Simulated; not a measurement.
Level of theory: DFT PBE, scalar-relativistic, plane waves, PAW. All cells share a 420 eV cutoff and Γ-centred k meshes spaced at most about 0.3 Å⁻¹ (about 0.25 or finer for metals, 2π included). Collinear spin in cells that started with moments and kept them past the coarse steps, no spin elsewhere.

All energies are static (0 K, no zero-point motion).

Two forms of V₂Te₆Mo were relaxed alike.

A. (site moments V 1.0 (×2) μB)

Space group P-6m2 (No. 187). a = 3.587 Å, b = 3.587 Å, c = 26.057 Å, α = 90.00°, β = 90.00°, γ = 120.00°
```csv
atom,site,symmetry,x,y,z
V,2i,3m.,0.6667,0.3333,0.7130
Te,2i,3m.,0.6667,0.3333,0.9310
Te,2g,3m.,0.0000,0.0000,0.6456
Te,2g,3m.,0.0000,0.0000,0.2197
Mo,1a,-6m2,0.0000,0.0000,0.0000
```

B. (site moments V 0.8 (×2); Mo -0.7 μB)

Space group R-3:H (No. 148). a = 6.182 Å, b = 6.182 Å, c = 23.319 Å, α = 90.00°, β = 90.00°, γ = 120.00°
```
atom  site  symmetry       x       y       z
   V    6c        3.  0.6667  0.3333  0.0000
  Te   18f         1  0.0000  0.3393  0.0761
  Mo    3a       -3.  0.0000  0.0000  0.0000
```

Question: Which would you expect to be lower, and how large is the difference?

Answer: A is lower, by 52 meV/atom. A has space group P-6m2 (No. 187), 32.3 Å³/atom and a gap of 0.09 eV on its mesh; B has space group R-3 (No. 148), 28.6 Å³/atom and no gap. Counting Te atoms around Mo and V (those within 1.25 times the shortest such distance or 1.15 times the sum of covalent radii, 1.27 where that leaves under three), A and B both have V 6, Mo 6. Their magnetic states differ too, which can make part of the margin. Both come from invented guesses.

Weakly bound directions are ill-defined at this level, which has no dispersion term (P-6m2, R-3), and this can change margins and order among such cells. These runs have no spin–orbit coupling, which can matter for Te. Kohn–Sham gaps at this level usually fall short of measured ones. The missing spin–orbit coupling can work the other way here. Another magnetic order may lie lower. Cells relaxed within their symmetry can be saddle points.

Run times: of two of the runs behind this (PBE cell relaxation; inputs of 9 atoms), the shorter needed 4.7 min of wall time and the longer 17 min, on 4 threads of AMD EPYC (Zen 3) or Arm Neoverse V2. Launch command: `dft run input.yaml --threads 4 --pin off --max-ram 8192MiB --backend cpu --events-out ev --progress --plain --runs-dir out`. The hosts were shared with other jobs. The program was a development build.
